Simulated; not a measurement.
# SnF3: the cost of one run

All numbers below are computed with an electronic-structure code (DFT PBE, plane waves, PAW, scalar-relativistic, no spin polarisation).

## (1) The starting structure

The cell holds 8 atoms (F6Sn2): a = 5.687 Å, b = 5.934 Å, c = 5.849 Å, α = 61.22°, β = 59.18°, γ = 60.10°.

As a file:

```
CELL_PARAMETERS angstrom
0.09402 4.03439 4.00674
4.18982 -0.10081 4.20157
4.11642 4.15582 -0.02741
ATOMIC_POSITIONS crystal
Sn 0.95966 0.98372 0.07210
Sn 0.46736 0.53390 0.48453
F 0.70261 0.30862 0.25025
F 0.29153 0.69325 0.30009
F 0.22856 0.73535 0.72764
F 0.75391 0.23910 0.73299
F 0.26215 0.27861 0.74911
F 0.71196 0.76034 0.29984
```

## (2) Molecular dynamics

Contents of input.yaml:

```yaml
crystal:
  lattice:
    - [0.094022, 4.03439, 4.006739]
    - [4.189824, -0.100812, 4.201573]
    - [4.116421, 4.155821, -0.027409]
  atoms:
    - { symbol: Sn, position: [0.959664, 0.983724, 0.0721] }
    - { symbol: Sn, position: [0.467364, 0.533897, 0.48453] }
    - { symbol: F, position: [0.702613, 0.308624, 0.25025] }
    - { symbol: F, position: [0.291528, 0.693255, 0.300094] }
    - { symbol: F, position: [0.228562, 0.735351, 0.727636] }
    - { symbol: F, position: [0.753907, 0.239097, 0.732988] }
    - { symbol: F, position: [0.262148, 0.278609, 0.749108] }
    - { symbol: F, position: [0.711958, 0.760338, 0.299837] }
kpoints:
  mp_grid: { grid: [3, 3, 3] }
magnetization:
  spin_polarized: false
scf:
  occupations: { method: gaussian, width: 0.1 }
hamiltonian:
  pseudopotentials: { kind: paw }
  xc: pbe
basis:
  ecutwfc: 420
md:
  timestep: 1.5
  n_steps: 20
  ensemble: nvt_nose_hoover
  temperature: 600.0
  initial_velocities: maxwell_boltzmann
  seed: 514810
```

On the command line:

```bash
$ dft run input.yaml --threads 2 --pin off --max-ram 2560MiB --backend cpu --events-out ev --progress --plain --runs-dir out
```

What time and memory should one allow on 2 threads of Arm Neoverse N1, shared host?

About 2.4 min, with a peak of 0.42 GiB.
